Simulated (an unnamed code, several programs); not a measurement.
In4P3N as one 8-atom ordering (Pmm2) on the zincblende lattice, relaxed with PBE in the unnamed code (plane waves, PAW): space group Pmm2 (No. 25), orthorhombic; a = 4.048 Å, b = 8.159 Å, c = 5.687 Å in the conventional setting, 23.48 Å³ an atom. Around N lie 4 In at 2.22–2.32 Å; around In lie 2 N at 2.32 Å and 2 P at 2.57 Å; around P lie 4 In at 2.53–2.57 Å; around In lie 1 N at 2.22 Å and 3 P at 2.55–2.61 Å; around P lie 4 In at 2.55–2.61 Å; around In lie 4 P at 2.53–2.55 Å. The cell was then scaled with its shape and fractional coordinates held, which makes it stiffer than a relaxed compression. No spin polarisation and no zero-point or thermal motion; the cell was built from a prototype and may be hypothetical.

```tsv
V (Å³/atom)	E (meV/atom)
22.069	20.66
23.478	0.00
24.183	4.34
24.887	16.42
```

Question: Pass a cubic E = c₀ + c₁u + c₂u² + c₃u³, with u = V − 23.654 Å³, through these points.

Answer: c₀ = 0.27, c₁ = +3.152, c₂ = 8.957, c₃ = -0.7236 (meV and Å³).

Question: Where is the minimum, and what bulk modulus follows?

Answer: dE/du = 0 at u = -0.172, so V₀ = 23.48 Å³. B = V₀ d²E/dV² = 23.48 × (2c₂ + 6c₃u) = 23.48 × 18.662 = 438 meV/Å³, and 1 meV/Å³ is 0.16022 GPa: 70 GPa. A third-order Birch-Murnaghan fit to all five points gives 23.48 Å³ and 70 GPa.

Question: Predict the energy and the pressure at the withheld volume, 22.774 Å³.

Answer: With u = -0.880: E ≈ 4.93 meV and P = −dE/dV ≈ +2.29 GPa. The run gives 4.87 meV and, from its stress, +2.28 GPa.

Time and hardware: 5 of the runs behind this (PBE single point; inputs of 8 atoms) took 11 to 13 s of wall time each (median 13 s), on 2 threads of Arm Neoverse V2. Launch command: `dft run input.yaml --threads 2 --pin off --max-ram 3686MiB --backend cpu --events-out ev --progress --plain --runs-dir out`. The hosts were shared, so the times are rough. The unnamed code was a development build.
